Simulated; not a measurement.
A run on ZrSe2 (1T monolayer) left the output below. The cell was relaxed with r2SCAN and then strained (uniaxial -2.0 % along x, other directions held), with the atoms relaxed again with r2SCAN; k points keep the names of the unstrained zone.

The cell given to it:
```
Zr Se
1.0
     3.73507    0.00000    0.00000
    -1.86753    3.30068    0.00000
     0.00000    0.00000   30.81404
Zr Se
1 2
Direct
  0.00000 0.00000 0.29207
  0.33178 0.66357 0.34325
  0.66822 0.33643 0.24090
```
The sheet repeats along a and b alone.

Output, abridged:
```
scf.n_extra_bands = 4 over 22 filled bands (N_el = 44.0): the run solves 26 bands
Crystal: 3 atoms, lattice volume = 379.884 Å³
Basis set: ecut = 500 eV, 9535 PW (Γ)
Symmetry: 4 space group operations
Space group: C2/m (ITA 12)
k-points: 43 of 144
preconditioner: auto → Resta (q_TF=auto, 1.905 Å⁻¹)  ε∞=1.9  [insulator: Δε(μ)=0.879 eV  ℏωp=7.6 eV]
SCF 1 converged in 7 iterations: F = -15155.945162 eV  dr2 = 6.33e-8
WARN: The output density's exchange-correlation potential varies sharply where the density is thin. Do not read a vacuum level from v_tot or v_xc, or from such a field of the output density. […]
Free energy (F): -15155.945162 eV
Fermi energy:    -5.858154 eV
--- Per-component energies (eV) ---
  E_band       = -1563.457403
  E_kinetic    = 570.019791
  E_local      = -91686.030223
  E_nonlocal   = -1114.209038
  E_hartree    = 45366.264589
  E_xc         = -353.593946
  E_vxc        = -424.141232
  E_paw        = -6819.393271
  E_vpaw       = 335.443687
  E_vtau       = 22.955318
  E_ewald      = 38884.691626
  E_core_change = -3.694282
--- Forces (eV/Å), atoms counted from 1 ---
  atom   1  Zr      0.00000      0.00000      0.00000
  atom   2  Se      0.00000      0.00002      0.00005
  atom   3  Se      0.00000    -0.00002    -0.00005
--- 2D stress c σ (N/m, compression-positive) ---
        1.501339       0.000000       0.000000
        0.000000       0.286930       0.000000
        0.000000       0.000000       0.000000
  P = ½ c Tr σ = 0.8941 N/m
--- Band table (eV; the first three rows and the last of 43) ---
  k-point 0: bands = […, -10.0612, -8.6111, -8.4791, -7.0869, -5.9852, -5.8582, -4.5649, -4.4255, -3.8344, -1.0904]
  k-point 1: bands = […, -9.9732, -8.8030, -8.4454, -6.9061, -6.5418, -6.0885, -4.4760, -4.1640, -3.6859, -1.4895]
  k-point 2: bands = […, -9.7314, -9.1359, -8.3660, -7.5646, -6.6742, -6.4840, -4.5669, -3.6957, -3.3502, -1.9282]
  k-point 42: bands = […, -9.8446, -9.4261, -8.6124, -8.3736, -8.2430, -7.4201, -3.9288, -3.5129, -2.6337, -1.7403]
```

Levels at the listed points, from bands.tsv (eV from the Fermi energy, bands near the gap, counted from 0):
```tsv
# k_distance	band_17	band_18	band_19	band_20	band_21	band_22	band_23	band_24	band_25
# fermi_ev = -5.858154
# [0, 0, 0] at k_distance = 0.000000
# [0.5, 0, 0] at k_distance = 0.966407
# [0.3333333333, 0.3333333333, 0] at k_distance = 1.518756
# [0, 0.5, 0] at k_distance = 2.079494
# levels_relative_to = fermi_ev
0.000	-2.753	-2.621	-1.229	-0.127	0.000	1.293	1.433	2.024	4.768
0.966	-3.306	-2.711	-2.652	-1.591	-1.215	0.725	2.915	3.371	5.056
1.519	-3.604	-3.552	-2.304	-2.218	-2.090	2.175	2.709	2.780	4.686
2.079	-3.322	-2.669	-2.523	-1.666	-1.053	0.689	2.900	3.302	5.069
```
In order the rows are Γ, M, K, M.

Q: Which of these blocks stood in the input: relax, gw, phonons, dielectric, magnetization (spin_orbit)?

A: None of them. A single point prints forces and stress when the output block asks for them.

Q: Which k mesh was typed?

A: 12×12×1, Γ-centred.

Q: How were the bands filled?

A: Fixed occupations.

Q: Which functional?

A: r2SCAN. The term E_vtau belongs to a meta-GGA, which reads the kinetic-energy density. The lines shown narrow the functional down without fixing it; this is the one that was run.

Command: `dft run input.yaml --threads 2 --pin off --max-ram 20275MiB --backend cpu --events-out ev --progress --plain --runs-dir out`. Wall time 26 s on 2 threads of AMD EPYC 7R13 Processor (Zen 3), on a shared host; peak host memory 1.8 GiB.

No spin polarisation and no zero-point or thermal motion; the cell was built from a prototype and may be hypothetical.

The runs are scalar-relativistic, without spin-orbit coupling.
